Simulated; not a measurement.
AgPd: equation of state with PBE

The system is AgPd.

```
Ag Pd
1.0
     2.84256    0.00000    0.00000
     0.00000    2.84256    0.00000
     0.00000    0.00000    4.07453
Ag Pd
1 1
Direct
  0.50000 0.50000 0.50000
  0.00000 0.00000 0.00000
```

The cell was built by a generator and needn't be a form met in nature.

```yaml
Program: an electronic-structure code
Task: equation of state
Functional: PBE
Potentials_or_basis: all-electron LAPW, scalar-relativistic
Basis_error_allowed: 0.0005 eV/atom
k_mesh: 9 × 9 × 7
Occupations: fermi-dirac, width 0.05 eV
Spin: no spin polarisation
```

| Property | Result |
| --- | --- |
| Equilibrium volume | 16.45 Å³/atom |
| Bulk modulus at fixed shape and positions | 124 GPa |
| Pressure derivative of the bulk modulus | 5.5 |

Energy against volume, from the lowest point:
| volume (Å³/atom) | energy (meV/atom) |
| --- | --- |
| 15.474 | 25.43 |
| 15.803 | 10.63 |
| 16.132 | 2.42 |
| 16.461 | 0.00 |
| 16.791 | 2.66 |
| 17.120 | 9.79 |
| 17.449 | 20.83 |

All runs of the series together: 110 s on 1 thread of Arm Neoverse V2 (shared host).

Caveat: the cell was scaled at fixed shape and fractional positions, which overstates the stiffness of a crystal with free parameters, most of all of layers and chains.
